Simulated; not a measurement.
An ordered 4-atom cell of Ga2AsP on the zincblende lattice (R3m) (r2SCAN geometry), in the program:

```
P As Ga
1.0
     1.96493    1.13445    6.41996
    -1.96493    1.13445    6.41996
     0.00000   -2.26890    6.41996
P As Ga
1 1 2
Direct
  0.99995 0.99995 0.99995
  0.50012 0.50012 0.50012
  0.62739 0.62739 0.62739
  0.12254 0.12254 0.12254
```

G0W0@r2SCAN with 470 empty bands, a screening cutoff of 180 eV and a 4×4×4 mesh (PAW, contour deformation) gives 1.940 eV over the mesh points, from an r2SCAN gap of 1.459 eV; it sums over 493 bands with 501 plane waves in the screening and a wave cutoff of 500 eV. The G0W0 figures hold for the stated bands, cutoff and mesh and aren't extrapolated. No spin polarisation. The prototype was imposed, so other structures may be more stable.

Problem. Estimate the gap with starting point PBE0, with them a wave cutoff of 420 eV.

Solution. 2.318 eV (+0.378 eV), from a Kohn-Sham gap of 2.551 eV.

Problem. Estimate the gap with starting point PBE, with them a wave cutoff of 420 eV.

Solution. 1.761 eV (-0.179 eV), from a Kohn-Sham gap of 0.988 eV.

Problem. Estimate the gap with frequency model Godby-Needs pole.

Solution. 1.916 eV (-0.024 eV), from a Kohn-Sham gap of 1.459 eV.

Problem. Estimate the gap with starting point HSE06, with them a wave cutoff of 420 eV.

Solution. 2.145 eV (+0.205 eV), from a Kohn-Sham gap of 1.894 eV.

Spin-orbit coupling is left out.

The program warns that the k mesh is coarse for exact exchange in some of these runs, so their gaps aren't converged.

With a shallow d shell on the cation, G0W0 converges slowly in bands and cutoff, so these values are in doubt.

Time and hardware: 5 timed runs behind this (inputs of 4 atoms) needed 23 s to 2.4 min of wall time each (median 53 s), on one NVIDIA H100 GPU, with 2 threads of AMD EPYC 7R13 (Zen 3). The hosts were shared, so the times are rough. The program was a development build.
